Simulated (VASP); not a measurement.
Wanted: the native input for a VASP 6.6.1 run.

```yaml
Task: single point
Functional: PBE
Potentials_or_basis: VASP PAW PBE potentials, release 64 (I)
Cutoff: 400 eV
k_mesh: 1 × 1 × 1
Occupations: gaussian, width 0.01 eV
Spin: no spin polarisation
Further_INCAR_settings: ALGO = Normal; EDIFF = 1e-06; ISYM = 0
```

The structure of I2 lies in POSCAR:

```
I                                       
1.0
   12.9797068966      0.0000000000      0.0000000000
    0.0000000000     13.4797068966      0.0000000000
    0.0000000000      0.0000000000     13.9797068966
  I             
     2
Selective dynamics
Direct
     0.5955224535000028    0.5389366429999995    0.5076943307999997   F   F   F
     0.4030685157086383    0.4679560877747886    0.4921907079014298   T   T   T
```

These files were run (other wordings do the same):

INCAR

```
SYSTEM = I
  PREC = Accurate
  ENCUT = 400
  EDIFF = 1E-6
  ISMEAR = 0
  SIGMA = 0.01
  LREAL = .False.
  LASPH = .True.
  NELM = 60
  ALGO = Normal
  ISIF = 2
  LWAVE = .False.
  LCHARG = .False.
  GGA = PE
  ISYM = 0
```

KPOINTS

```
regular mesh
0
Gamma
  1 1 1
  0 0 0
```

Potentials or basis: VASP PAW PBE potentials, release 64 (I).

The run is started by

```console
$ cat potpaw_PBE.64/I/POTCAR > POTCAR
$ mpirun -np 1 vasp_gam > vasp.out
```

It gave:

| Item | Value |
| --- | --- |
| Largest force | 0.008 eV/Å |
| Gap between the frontier levels | 1.82 eV |

Caveat: spin-orbit coupling is left out, which moves the levels of the heavy elements.

It took 94 s on 1 thread of Intel(R) Xeon(R) Platinum 8488C (Sapphire Rapids) (shared host), peak memory 1.2 GiB.
